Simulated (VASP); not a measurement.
# CoSi2 in VASP: notebook

One slab, CoSi2, is run at these levels: PBE, LDA; tasks: relaxation of the atoms.

Everything below comes from runs of VASP 6.6.1. Logs are shortened: lines on timing, memory, paths and dates and some standing lists are left out, and cuts for length are marked.

### 1 Starting point

The cell holds a slab with vacuum, 12 atoms: a = 3.840 Å, b = 3.840 Å, c = 23.808 Å, α = 90.00°, β = 90.00°, γ = 120.00°.

The cell was built by a generator and needn't be a form met in nature.

### 2 Relaxation of the atoms, PBE

The input, INCAR:

```
SYSTEM = CoSi2
PREC = Accurate
ENCUT = 520
EDIFF = 1E-7
ISMEAR = 1
SIGMA = 0.1
LREAL = .False.
LASPH = .True.
NELM = 100
ALGO = Normal
ISIF = 2
LWAVE = .False.
LCHARG = .False.
GGA = PE
IBRION = 2
NSW = 60
EDIFFG = -0.01
KPAR = 2
```

The input, KPOINTS:

```
Automatic mesh
0
Gamma
  13 13 1
  0 0 0
```

The input, POSCAR:

```
CoSi2
1.0
    3.8402969286      0.0000000000      0.0000000000
   -1.9201484643      3.3257946983      0.0000000000
    0.0000000000      0.0000000000     23.8080000000
Si Co
8 4
Direct
    0.6666666667      0.3333333333      0.2730174731
    0.3333333333      0.6666666667      0.3378696237
    0.0000000000      0.0000000000      0.4027217742
    0.6666666667      0.3333333333      0.4675739247
    0.3333333333      0.6666666667      0.5324260753
    0.0000000000      0.0000000000      0.5972782258
    0.6666666667      0.3333333333      0.6621303763
    0.3333333333      0.6666666667      0.7269825269
    0.0000000000      0.0000000000      0.3054435484
    0.3333333333      0.6666666667      0.4351478495
    0.6666666667      0.3333333333      0.5648521505
    0.0000000000      0.0000000000      0.6945564516
```

Potentials or basis: VASP PAW PBE potentials, release 64 (Si, Co).

Command:

```
> cat potpaw_PBE.64/Si/POTCAR potpaw_PBE.64/Co/POTCAR > POTCAR
> mpirun -np 2 vasp_std > vasp.out
```

OUTCAR:

```text
SYSTEM = CoSi2
   PREC = Accurate
   ENCUT = 520
   EDIFF = 1E-7
   ISMEAR = 1
   LREAL = .False.
   LASPH = .True.
   NELM = 100
   ISIF = 2
   GGA = PE
   IBRION = 2
   NSW = 60
   EDIFFG = -0.01

 ion  position               nearest neighbor table
   1  0.667  0.333  0.273-   9 2.35   9 2.35   9 2.35   2 2.70   2 2.70   2 2.70
   2  0.333  0.667  0.338-  10 2.32   9 2.35   9 2.35   9 2.35   3 2.70   3 2.70   3 2.70   1 2.70
                             1 2.70   1 2.70
   3  0.000  0.000  0.403-   9 2.32  10 2.35  10 2.35  10 2.35   4 2.70   2 2.70   4 2.70   2 2.70
                             4 2.70   2 2.70
   4  0.667  0.333  0.468-  11 2.32  10 2.35  10 2.35  10 2.35   3 2.70   3 2.70   3 2.70   5 2.70
                             5 2.70   5 2.70
   5  0.333  0.667  0.532-  10 2.32  11 2.35  11 2.35  11 2.35   6 2.70   6 2.70   6 2.70   4 2.70
                             4 2.70   4 2.70
   6  0.000  0.000  0.597-  12 2.32  11 2.35  11 2.35  11 2.35   5 2.70   7 2.70   5 2.70   7 2.70
                             5 2.70   7 2.70
   7  0.667  0.333  0.662-  11 2.32  12 2.35  12 2.35  12 2.35   6 2.70   6 2.70   6 2.70   8 2.70
                             8 2.70   8 2.70
   8  0.333  0.667  0.727-  12 2.35  12 2.35  12 2.35   7 2.70   7 2.70   7 2.70
   9  0.000  0.000  0.305-   3 2.32   2 2.35   1 2.35   1 2.35   2 2.35   1 2.35   2 2.35
  10  0.333  0.667  0.435-   2 2.32   5 2.32   4 2.35   4 2.35   4 2.35   3 2.35   3 2.35   3 2.35

  11  0.667  0.333  0.565-   7 2.32   4 2.32   5 2.35   5 2.35   5 2.35   6 2.35   6 2.35   6 2.35

  12  0.000  0.000  0.695-   6 2.32   7 2.35   8 2.35   7 2.35   8 2.35   7 2.35   8 2.35

  LATTYP: Found a hexagonal cell.
 ALAT       =     3.8402969286
 C/A-ratio  =     6.1995206211

  Lattice vectors:

 A1 = (   3.8402969286,   0.0000000000,   0.0000000000)
 A2 = (  -1.9201484643,   3.3257946983,   0.0000000000)
 A3 = (   0.0000000000,   0.0000000000,  23.8080000000)

Analysis of symmetry for initial positions (statically):
=====================================================================
 Subroutine PRICEL returns:
 Original cell was already a primitive cell.

 Routine SETGRP: Setting up the symmetry group for a
 hexagonal supercell.

 Subroutine GETGRP returns: Found 12 space group operations
 (whereof 12 operations were pure point group operations)
 out of a pool of 24 trial point group operations.

The static configuration has the point symmetry D_3d.

Analysis of symmetry for dynamics (positions and initial velocities):
=====================================================================
 Subroutine PRICEL returns:
 Original cell was already a primitive cell.

 Routine SETGRP: Setting up the symmetry group for a
 hexagonal supercell.

 Subroutine GETGRP returns: Found 12 space group operations
 (whereof 12 operations were pure point group operations)
 out of a pool of 24 trial point group operations.

The dynamic configuration has the point symmetry D_3d.

 Subroutine INISYM returns: Found 12 space group operations
 (whereof 12 operations are pure point group operations),
 and found     1 'primitive' translations

----------------------------------------------------------------------------------------

                                     Primitive cell

  volume of cell :     304.0767

  direct lattice vectors                    reciprocal lattice vectors
     3.840296929  0.000000000  0.000000000     0.260396531  0.150340008  0.000000000
    -1.920148464  3.325794698  0.000000000     0.000000000  0.300680015  0.000000000
     0.000000000  0.000000000 23.808000000     0.000000000  0.000000000  0.042002688

  length of vectors
     3.840296929  3.840296929 23.808000000     0.300680015  0.300680015  0.042002688

  position of ions in fractional coordinates (direct lattice)
     0.666666667  0.333333333  0.273017473
     0.333333333  0.666666667  0.337869624
     0.000000000  0.000000000  0.402721774
     0.666666667  0.333333333  0.467573925
     0.333333333  0.666666667  0.532426075
     0.000000000  0.000000000  0.597278226
     0.666666667  0.333333333  0.662130376
     0.333333333  0.666666667  0.726982527
     0.000000000  0.000000000  0.305443548
     0.333333333  0.666666667  0.435147849
     0.666666667  0.333333333  0.564852151
     0.000000000  0.000000000  0.694556452

  ion indices of the primitive-cell ions
   primitive index   ion index
                 1           1
                 2           2
                 3           3
                 4           4
                 5           5
                 6           6
                 7           7
                 8           8
                 9           9
                10          10
                11          11
                12          12

----------------------------------------------------------------------------------------

 KPOINTS: Automatic mesh

Automatic generation of k-mesh.
 Grid dimensions read from file:
 generate k-points for:   13   13    1

 Generating k-lattice:

  Cartesian coordinates                     Fractional coordinates (reciprocal lattice)
     0.020030502  0.011564616  0.000000000     0.076923077 -0.000000000  0.000000000
     0.000000000  0.023129232  0.000000000     0.000000000  0.076923077  0.000000000
     0.000000000  0.000000000  0.042002688     0.000000000  0.000000000  1.000000000

  Length of vectors
     0.023129232  0.023129232  0.042002688

  Shift w.r.t. Gamma in fractional coordinates (k-lattice)
     0.000000000  0.000000000  0.000000000

 Subroutine IBZKPT returns following result:
 ===========================================

 Found     21 irreducible k-points:

 Following reciprocal coordinates:
            Coordinates               Weight
  0.000000  0.000000  0.000000      1.000000
  0.076923  0.000000  0.000000      6.000000
  0.153846 -0.000000  0.000000      6.000000
  0.230769 -0.000000  0.000000      6.000000
  0.307692 -0.000000  0.000000      6.000000
  0.384615  0.000000  0.000000      6.000000
[... 13 lines left out ...]
  0.384615  0.230769  0.000000      6.000000
  0.307692  0.307692  0.000000      6.000000
   k-points           NKPTS =     21   k-points in BZ     NKDIM =     21   number of bands    NBANDS=     41
   number of dos      NEDOS =    301   number of ions     NIONS =     12
   total plane-waves  NPLWV = 162000
   dimension x,y,z NGX =    30 NGY =   30 NGZ =  180
   dimension x,y,z NGXF=    60 NGYF=   60 NGZF=  360
   ions per type =               8   4
   NGX,Y,Z   is equivalent  to a cutoff of  12.99, 12.99, 12.57 a.u.
   NGXF,Y,Z  is equivalent  to a cutoff of  25.97, 25.97, 25.14 a.u.
 SYSTEM =  CoSi2
   PREC   = accura    normal or accurate (medium, high low for compatibility)
   ISTART =      0    job   : 0-new  1-cont  2-samecut
   ICHARG =      2    charge: 1-file 2-atom 10-const
   ISPIN  =      1    spin polarized calculation?
   LNONCOLLINEAR =      F non collinear calculations
   LSORBIT =      F    spin-orbit coupling
   LASPH  =      T    aspherical Exc in radial PAW
   ENCUT  =  520.0 eV  38.22 Ry    6.18 a.u.   7.14  7.14 44.27*2*pi/ulx,y,z
   NELM   =    100;   NELMIN=  2; NELMDL= -5     # of ELM steps
   EDIFF  = 0.1E-06   stopping-criterion for ELM
   LREAL  =      F    real-space projection
   EDIFFG = -.1E-01   stopping-criterion for IOM
   NSW    =     60    number of steps for IOM
   IBRION =      2    ionic relax: 0-MD 1-quasi-New 2-CG
   NFREE  =      1    steps in history (QN), initial steepest desc. (CG)
   ISIF   =      2    stress and relaxation
   ISYM   =      2    0-nonsym 1-usesym 2-fastsym
   POTIM  = 0.5000    time-step for ionic-motion
   TEBEG  =    0.0;   TEEND  =   0.0 temperature during run
   PSTRESS=    0.0 pullay stress
   NELECT =      68.0000    total number of electrons
   NUPDOWN=      -1.0000    fix difference up-down
   EMIN   =  10.00;   EMAX   =-10.00  energy-range for DOS
   EFERMI =   0.00;   METHOD = LEGACY
   ISMEAR =     1;   SIGMA  =   0.10  broadening in eV -4-tet -1-fermi 0-gaus
   EFERMI_NEDOS =   21; number of points for ismear=-14 and -15
   IALGO  =     38    algorithm
   IMIX   =      4    mixing-type and parameters
     AMIX     =   0.40;   BMIX     =  1.00
     AMIX_MAG =   1.60;   BMIX_MAG =  1.00
  volume/ion in A,a.u.               =      25.34       171.00
  Fermi-wavevector in a.u.,A,eV,Ry     =   0.993688  1.877798 13.434610  0.987416
  Thomas-Fermi vector in A             =   2.125587
   LORBIT       =      0    0 simple, 1 ext, 2 COOP (PROOUT), +10 PAW based schemes
   GGA     = PE    functional components
   LHFCALC =     F    Hartree Fock is set to
   AEXX    =    0.0000 exact exchange contribution
   IVDW    =     0    specifies the selected vdW correction
   LEPSILON=     F    determine dielectric tensor
   LRPA    =     F    only Hartree local field effects (RPA)
 conjugate gradient relaxation of ions
 non-spin polarized calculation
 Methfessel and Paxton  Order N= 1 SIGMA  =   0.10
  energy-cutoff  :      520.00
  volume of cell :      304.08
 maximum number of plane-waves:      8245
 NGX is ok and might be reduce to    30
   NGX = 15   NGY = 15   NGZ = 89

--------------------------------------- Ionic step        1  -------------------------------------------

 number of electron      67.9999981 magnetization

 Free energy of the ion-electron system (eV)
  ---------------------------------------------------
  ext. energy  EPLUGINS =         0.00000000
  ---------------------------------------------------
  free energy    TOTEN  =       -74.69361703 eV

  energy without entropy =      -74.69231354  energy(sigma->0) =      -74.69318254

------------------------ aborting loop because EDIFF is reached ----------------------------------------

  FORCE on cell =-STRESS in cart. coord.  units (eV):
  Direction    XX          YY          ZZ          XY          YZ          ZX
  --------------------------------------------------------------------------------------
  -------------------------------------------------------------------------------------
  Total       -7.4126189     -7.4126189     -3.4575953      0.0000000      0.0000000      0.0000000
  in kB      -39.0570194    -39.0570194    -18.2180371      0.0000000      0.0000000      0.0000000
  external PRESSURE =     -32.1106920 kB  Pullay stress =       0.0000000 kB
[... 119 lines left out ...]
  FREE ENERGIE OF THE ION-ELECTRON SYSTEM (eV)
  ---------------------------------------------------
  free  energy   TOTEN  =       -74.8029708676 eV

  energy  without entropy=      -74.8029425302  energy(sigma->0) =      -74.80296142

[... ionic steps 4 to 12 ...]

--------------------------------------- Ionic step       13  -------------------------------------------

 number of electron      67.9999978 magnetization

------------------------ aborting loop because EDIFF is reached ----------------------------------------

  FORCE on cell =-STRESS in cart. coord.  units (eV):
  Direction    XX          YY          ZZ          XY          YZ          ZX
  --------------------------------------------------------------------------------------
  -------------------------------------------------------------------------------------
  Total       -3.0071089     -3.0071089     -0.1543536      0.0000000      0.0000000      0.0000000
  in kB      -15.8444286    -15.8444286     -0.8132879      0.0000000      0.0000000      0.0000000
  external PRESSURE =     -10.8340483 kB  Pullay stress =       0.0000000 kB
[... 77 lines left out ...]
  energy  without entropy=      -74.8766746975  energy(sigma->0) =      -74.87670122

--------------------------------------- Ionic step       15  -------------------------------------------

 number of electron      67.9999978 magnetization

 Free energy of the ion-electron system (eV)
  ---------------------------------------------------
  ext. energy  EPLUGINS =         0.00000000
  ---------------------------------------------------
  free energy    TOTEN  =       -74.87681108 eV

  energy without entropy =      -74.87677243  energy(sigma->0) =      -74.87679820

 E-fermi :   2.6561     XC(G=0):  -6.7081

 val. band max:        2.6541552194   @ k =   0.1538   0.1538   0.0000
 cond. band min:       2.6687762592   @ k =   0.3846   0.1538   0.0000
 fundamental gap:      0.0146210398
 Fermi energy:         2.6561118197

 k-point     1 :       0.0000    0.0000    0.0000
  band No.  band energies     occupation
      1     -10.2294      2.00000
      2      -9.6728      2.00000
      3      -8.6511      2.00000
      4      -7.5262      2.00000
      5      -5.2609      2.00000
      6      -3.6659      2.00000
[... 952 lines left out ...]
  FREE ENERGIE OF THE ION-ELECTRON SYSTEM (eV)
  ---------------------------------------------------
  free  energy   TOTEN  =       -74.8768110798 eV

  energy  without entropy=      -74.8767724302  energy(sigma->0) =      -74.87679820

 reached required accuracy - stopping structural energy minimisation
```

Wall time 29 min (2 MPI ranks of Intel Xeon 6975P-C (Granite Rapids), shared host); peak memory 0.54 GiB.

What came out:

```
Free energy                  : -74.8768 eV
Energy gained by relaxing    : 15.3 meV/atom
Ionic steps                  : 15
Largest force after relaxing : 0.007 eV/Å
Band gap on the k mesh       : none (metal or under the smearing width)
```

Forces in eV/Å, atoms in the order of the input:
```
Si   0.000  0.000  0.003
Si   0.000  0.000  0.007
Si   0.000  0.000  0.006
Si   0.000  0.000  0.002
Si   0.000  0.000 -0.002
Si   0.000  0.000 -0.006
Si   0.000  0.000 -0.007
Si   0.000  0.000 -0.003
Co   0.000  0.000  0.002
Co   0.000  0.000 -0.004
Co   0.000  0.000  0.004
Co   0.000  0.000 -0.002
```

The path:
| step | energy change (eV) | largest force (eV/Å) | pressure (GPa) |
| --- | --- | --- | --- |
| 1 | 0.0000 | 0.7973 | -3.21 |
| 2 | -0.0714 | 0.5543 | -3.07 |
| 3 | -0.1094 | 0.4703 | -2.79 |
| 4 | -0.1364 | 0.2896 | -2.46 |
| 5 | -0.1432 | 0.1372 | -2.17 |
| 6 | -0.1539 | 0.1418 | -2.03 |
| 7 | -0.1681 | 0.1626 | -1.62 |
| 8 | -0.1759 | 0.0983 | -1.52 |
| 9 | -0.1796 | 0.0773 | -1.38 |
| 10 | -0.1815 | 0.0578 | -1.29 |
| 11 | -0.1827 | 0.0304 | -1.16 |
| 12 | -0.1828 | 0.0334 | -1.12 |
| 13 | -0.1831 | 0.0248 | -1.08 |
| 14 | -0.1831 | 0.0256 | -1.07 |
| 15 | -0.1832 | 0.0069 | -1.06 |

Final structure:
```xyz
12
Lattice="3.8403 0.0000 0.0000 -1.9201 3.3258 0.0000 0.0000 0.0000 23.8080" Properties=species:S:1:pos:R:3 pbc="T T T"
Si    1.9201    1.1086    6.7286
Si    0.0000    2.2172    8.0659
Si   -1.9201    3.3258    9.6464
Si    1.9201    1.1086   11.0868
Si    0.0000    2.2172   12.7212
Si    3.8403    0.0000   14.1616
Si    1.9201    1.1086   15.7421
Si    0.0000    2.2172   17.0794
Co    0.0000    0.0000    7.3518
Co    0.0000    2.2172   10.3964
Co    1.9201    1.1086   13.4116
Co    0.0000    0.0000   16.4562
```

[end of part 1 of 2]
